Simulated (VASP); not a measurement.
# Rh: grain boundary Sigma 3(111)

Rh, interface, 24 atoms in the cell. PBE, bicrystal; PAW potentials Rh_pv (PBE set).

Boundary: Sigma 3(111).

## Input

INCAR.step1:
```
  ALGO = Normal
  EDIFF = 1E-7
  EDIFFG = -0.005
  ENCUT = 370
  IBRION = 2
  ISIF = 3
  ISMEAR = 1
  KPAR = 4
  LASPH = True
  LCHARG = False
  LREAL = False
  LWAVE = False
  NELM = 100
  NSW = 30
  PREC = Accurate
  SIGMA = 0.15
```

INCAR.step2:
```
  ALGO = Normal
  EDIFF = 1E-6
  ENCUT = 370
  ISMEAR = 1
  KPAR = 4
  LASPH = True
  LCHARG = False
  LREAL = Auto
  LWAVE = False
  NCORE = 2
  NELM = 100
  PREC = Accurate
  SIGMA = 0.15
```

INCAR.step3, as INCAR.step2 but for:
```
+ EDIFFG = -0.03
+ IBRION = 2
+ ISIF = 3
+ LATTICE_CONSTRAINTS = .FALSE. .FALSE. .TRUE.
+ NSW = 50
```

KPOINTS.step1:
```
k-points
0
Gamma
  15 15 15
```

KPOINTS.step2:
```
k-points
0
Gamma
  12 7 1
```

POSCAR.step1:
```
Rh
1.0
    0.0000000000      1.8978500000      1.8978500000
    1.8978500000      0.0000000000      1.8978500000
    1.8978500000      1.8978500000      0.0000000000
Rh
1
Direct
    0.0000000000      0.0000000000      0.0000000000
```

POSCAR.step2:
```
Rh
1.0
    2.7006790812      0.0000000000      0.0000000000
    0.0000000000      4.6777133836      0.0000000000
    0.0000000000      0.0000000000     26.4611428322
Rh
24
Direct
    0.5000000000      0.5000000000      0.0000000000
    0.0000000000      0.0000000000      0.0000000000
    0.5000000000      0.8333333330      0.0833333330
    0.0000000000      0.3333333330      0.0833333330
    0.0000000000      0.6666666670      0.1666666670
    0.5000000000      0.1666666670      0.1666666670
    0.5000000000      0.5000000000      0.2500000000
    0.0000000000      0.0000000000      0.2500000000
    0.5000000000      0.8333333330      0.3333333330
    0.0000000000      0.3333333330      0.3333333330
    0.0000000000      0.6666666670      0.4166666670
    0.5000000000      0.1666666670      0.4166666670
    0.5000000000      0.5000000000      0.5000000000
    0.0000000000      0.0000000000      0.5000000000
    0.5000000000      0.8333333330      0.5833333330
    0.0000000000      0.3333333330      0.5833333330
    0.0000000000      0.6666666670      0.6666666670
    0.5000000000      0.1666666670      0.6666666670
    0.5000000000      0.5000000000      0.7500000000
    0.0000000000      0.0000000000      0.7500000000
    0.5000000000      0.8333333330      0.8333333330
    0.0000000000      0.3333333330      0.8333333330
    0.0000000000      0.6666666670      0.9166666670
    0.5000000000      0.1666666670      0.9166666670
```

POSCAR.step3:
```
Rh
1.0
    2.7006790812      0.0000000000      0.0000000000
    0.0000000000      4.6777133836      0.0000000000
    0.0000000000      0.0000000000     26.4611428322
Rh
24
Direct
    0.5000000000      0.5000000000      0.0000000000
    0.5000000000      0.8333333330      0.0833333330
    0.0000000000      0.0000000000      0.0000000000
    0.0000000000      0.3333333330      0.0833333330
    0.0000000000      0.6666666670      0.1666666670
    0.5000000000      0.1666666670      0.1666666670
    0.5000000000      0.5000000000      0.2500000000
    0.5000000000      0.8333333330      0.3333333330
    0.0000000000      0.0000000000      0.2500000000
    0.0000000000      0.3333333330      0.3333333330
    0.0000000000      0.6666666670      0.4166666670
    0.5000000000      0.1666666670      0.4166666670
    0.5000000000      0.5000000000      0.5000000000
    0.0000000000      0.0000000000      0.5000000000
    0.5000000000      0.8333333330      0.9166666670
    0.0000000000      0.3333333330      0.9166666670
    0.0000000000      0.6666666670      0.8333333330
    0.5000000000      0.1666666670      0.8333333330
    0.5000000000      0.5000000000      0.7500000000
    0.5000000000      0.8333333330      0.6666666670
    0.0000000000      0.0000000000      0.7500000000
    0.0000000000      0.3333333330      0.6666666670
    0.0000000000      0.6666666670      0.5833333330
    0.5000000000      0.1666666670      0.5833333330
```

Commands (each step's output is kept before the next begins):
```
cat potpaw_PBE.64/Rh_pv/POTCAR > POTCAR
cp INCAR.step1 INCAR
cp KPOINTS.step1 KPOINTS
cp POSCAR.step1 POSCAR
mpirun -np 8 vasp_std > vasp.out
rm WAVECAR CHG
cp INCAR.step2 INCAR
cp KPOINTS.step2 KPOINTS
cp POSCAR.step2 POSCAR
mpirun -np 8 vasp_std > vasp.out
rm WAVECAR CHG
cp INCAR.step3 INCAR
cp POSCAR.step3 POSCAR
mpirun -np 8 vasp_std > vasp.out
```

## Result

- Boundary energy (J/m²): 0.10
- Excess volume per area (Å): -0.01
- Boundary area a cell (Å²): 12.63
- Atoms: 24

VASP 6.6.1 took 955 s on 8 cores (Intel Xeon Platinum 8259CL @ 2.50GHz (Skylake/Cascade Lake)), a shared host.
